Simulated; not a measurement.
All cells: G0W0@PBE, full frequency by contour deformation, all-electron datasets in plane waves (scalar-relativistic, Gaussian nuclei); response cutoff 200 eV, empty bands to 200 eV, primitive cells on a 4×4×4 mesh, no spin-orbit coupling. Band edges are those of the mesh. The mesh is coarse, the sums aren't at the basis limit and many cells are compressed or hypothetical, so the values aren't those of the ambient crystals.

(1) Which cell has the G0W0 gap between the Kohn-Sham band edges equal to 5.78 eV?
A. LiF (Fm-3m), 2 atoms, 8.2 Å³ an atom
B. CaO (Fm-3m), 2 atoms, 12.5 Å³ an atom
C. OsO$_{2}$ (Fm-3m), 3 atoms, 9.5 Å³ an atom
D. ZrO$_{2}$ (Fm-3m), 3 atoms, 10.1 Å³ an atom
E. LiBr (Fm-3m), 2 atoms, 20.1 Å³ an atom

Answers

(1) B. The others: OsO2 1.87 eV, ZrO2 5.13 eV, LiF 13.48 eV, LiBr 7.34 eV.

Model cells at fixed atoms, which needn't be the relaxed known crystals. OsO2: open d or f shells are treated without spin polarisation, so the state needn't be the lowest.
